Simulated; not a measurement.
This B3Ru2 structure is the end of a relaxation. The cell was found from a structure generator's guess, not taken from experiment.

All numbers below come from an electronic-structure code, DFT PBE, scalar-relativistic, plane waves, PAW. Cutoff 420 eV, Γ-centred mesh, Gaussian smearing, no spin polarisation.

```
CELL_PARAMETERS angstrom
3.05158 0.00000 0.00000
-1.52579 2.64275 0.00000
0.00000 0.00000 6.80372
ATOMIC_POSITIONS crystal
B 0.33333 0.66667 0.50000
B 0.66667 0.33333 0.50000
B 0.00000 0.00000 0.00000
Ru 0.00000 0.00000 0.29275
Ru 0.00000 0.00000 0.70725
```

Formation energies are uncorrected and refer to the elements' standard structures at the same level.

**Question.** What space group does it have?

**Answer.** P6/mmm (No. 191). Conventional cell: a = 3.052 Å, c = 6.804 Å. Around B on a site of symmetry -6m2 lie 3 B at 1.76 Å and 6 Ru at 2.26 Å; B on a site of symmetry 6/mmm has 2 Ru at 1.99 Å; Ru has 1 B at 1.99 Å and 6 B at 2.26 Å.

**Question.** How far does it lie from the elements in energy?

**Answer.** +0.17 eV/atom. A positive value: parting into the elements would lower its energy.

**Question.** Is it a metal?

**Answer.** Yes, bands cross the Fermi level on the 12×12×6 mesh.

The last run used a 12×12×6 mesh (in the run's order of axes) for its 5-atom cell and Gaussian smearing of 0.10 eV. A structure relaxed within its symmetry needn't be a true minimum.

Wall times with 5 atoms in the input, where recorded: PBE single point (2 runs), 3.9 to 12 s each; PBE cell relaxation (2 runs), 32 to 41 s each. They ran on one thread of Intel Xeon at 2.5 GHz (Skylake/Cascade Lake). Each time covers all that its run computed. The hosts were shared, so the times are rough. The program was a development build.
